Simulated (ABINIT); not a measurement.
Crystal: PtSe.

```
Pt Se
1.0
     0.00000    3.03745    3.03745
     3.03745    0.00000    3.03745
     3.03745    3.03745    0.00000
Pt Se
1 1
Direct
  0.00000 0.00000 0.00000
  0.25000 0.25000 0.25000
```

The cell comes from a database or a generator and needn't be the stable form of this composition.

* Program: ABINIT 10.8.3 (patched build)
* Task: single point
* Functional: PBE
* Potentials or basis: JTH PAW PBE v2.0
* Cutoff: 435 eV
* k mesh: 8 × 8 × 8
* Occupations: fermi-dirac, width 0.05 eV
* Spin: no spin polarisation

On this cell: pressure -10.9 GPa; largest force zero by symmetry; band gap on the k mesh none (metal or under the smearing width).

The same run follows on a disturbed copy (atoms moved at random, drawn with an rms of 0.05 Å):

```
Pt Se
1.0
     0.00000    3.03745    3.03745
     3.03745    0.00000    3.03745
     3.03745    3.03745    0.00000
Pt Se
1 1
Direct
  0.00245 0.99969 0.00145
  0.24274 0.24209 0.26587
```

Question: What changes?

Answer: The energy (extrapolated to zero smearing) moves by +1.7 meV/atom; pressure -10.9 GPa; largest force 0.120 eV/Å; band gap on the k mesh none (metal or under the smearing width).

Forces on the atoms (eV/Å):
```
Pt   0.046  0.035 -0.105
Se  -0.046 -0.035  0.105
```

Stress tensor (GPa, compression positive):
```
-10.86  -0.07  -0.01
 -0.07 -10.86   0.01
 -0.01   0.01 -10.85
```

Cost: of two timed runs behind this (PBE single point; inputs of 2 atoms), the shorter took 18 s of wall time and the longer 2.2 min, on one thread of Arm Neoverse V2. Launch command: `abinit run.abi > log 2>&1`. The hosts were shared with other jobs.
